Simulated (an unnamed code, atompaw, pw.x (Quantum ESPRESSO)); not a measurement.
Ga (Z = 31): does the PAW (atompaw) potential hold in the solid?

atompaw 4.2.0.5 input, output lines left out:

```
Ga 31
GGA-PBE scalarrelativistic loggrid 1500 logderivrange -3 5 201
4 4 3 0 0 0
4 1 1
0 0 0
c
c
c
v
c
c
v
v
2
2.85 2.35 1.90 1.55
y
-0.2
n
y
0.25
n
y
-0.3
n
custom rrkj vanderbiltortho sinc
3 0 vpsmatchnc
2.85
2.85
2.85
2.85
1.30
1.30
```

Atomic tests: cutoffs needed: 80 Ry and 120 Ry (the cutoffs (Ry, on a coarse ladder) from which the occupation-weighted sum of valence levels, in a spherical-Bessel basis at the reference potential, stays within 10 and 1 mRy of its value at 400 Ry); ghost test: ghost state, extra bound levels that the all-electron valence spectrum of the same l lacks: s at -139.8 eV; a true bound ghost makes a file unfit for plane-wave use (spherical-Bessel basis up to 400 Ry, 20 bohr box); lowest eigenvalue of the overlap operator: 0.03 (s channel).

Crystal test: fcc Ga in pw.x 7.5, no spin, 13³ k-points, Fermi–Dirac smearing 0.01 Ry, cutoffs 145/900 Ry. The lattice is a test structure that the element need not adopt, and mesh and smearing are coarse.

pw.x input:

```
&control
  calculation='scf', prefix='x', pseudo_dir='./', outdir='./tmp', tstress=.true., disk_io='low'
/
&system
  ibrav=0, nat=1, ntyp=1, ecutwfc=145, ecutrho=900, nbnd=14,
  occupations='smearing', smearing='fd', degauss=0.01
/
&electrons
  conv_thr=1e-09, mixing_beta=0.4, electron_maxstep=70
/
ATOMIC_SPECIES
Ga 1.0 Ga.UPF
CELL_PARAMETERS angstrom
  0.00000000 2.11884029 2.11884029
  2.11884029 0.00000000 2.11884029
  2.11884029 2.11884029 0.00000000
ATOMIC_POSITIONS crystal
Ga 0.0000 0.0000 0.0000
K_POINTS automatic
13 13 13 0 0 0
```

```bash
pw.x < Ga.scf.in > Ga.scf.out
```

Task: How does the run end?

Result: Failed: no self-consistency to 1e-9 Ry within 70 iterations. Note: ghost state, extra bound levels that the all-electron valence spectrum of the same l lacks: s at -139.8 eV. A true bound ghost makes a file unfit for plane-wave use. The log shows:

```
Message from routine setup:
     using ibrav=0 with symmetry is DISCOURAGED, use correct ibrav instead
     lattice parameter (alat)  =       5.6626  a.u.
     unit-cell volume          =     128.3871 (a.u.)^3
     number of electrons       =        13.00
     number of Kohn-Sham states=           14
     kinetic-energy cutoff     =     145.0000  Ry
     charge density cutoff     =     900.0000  Ry
     scf convergence threshold =      1.0E-09
     Exchange-correlation= SLA PW PBX PBC
     number of k points=    84  Fermi-Dirac smearing, width (Ry)=  0.0100
     iteration #  1     ecut=   145.00 Ry     beta= 0.40
     negative rho (up, down):  1.704E+00 0.000E+00
     total energy              =     -43.79597659 Ry
     estimated scf accuracy    <     528.20709119 Ry
     iteration #  2     ecut=   145.00 Ry     beta= 0.40
     negative rho (up, down):  6.787E-01 0.000E+00
     total energy              =    -306.83013620 Ry
     estimated scf accuracy    <     175.26529299 Ry
     iteration #  3     ecut=   145.00 Ry     beta= 0.40
     total energy              =    -290.88939779 Ry
     estimated scf accuracy    <      59.15037413 Ry
     iteration #  4     ecut=   145.00 Ry     beta= 0.40
     total energy              =    -290.06744366 Ry
     estimated scf accuracy    <      26.78889339 Ry
     [... 62 iterations left out ...]
     iteration # 67     ecut=   145.00 Ry     beta= 0.40
     total energy              =    -278.44571013 Ry
     estimated scf accuracy    <       1.98154504 Ry
     iteration # 68     ecut=   145.00 Ry     beta= 0.40
     total energy              =    -278.59644493 Ry
     estimated scf accuracy    <       1.57070728 Ry
     iteration # 69     ecut=   145.00 Ry     beta= 0.40
     total energy              =    -278.18141806 Ry
     estimated scf accuracy    <       1.77038577 Ry
     iteration # 70     ecut=   145.00 Ry     beta= 0.40
     total energy              =    -278.77419397 Ry
     estimated scf accuracy    <      25.17035847 Ry
     convergence NOT achieved after  70 iterations: stopping
```
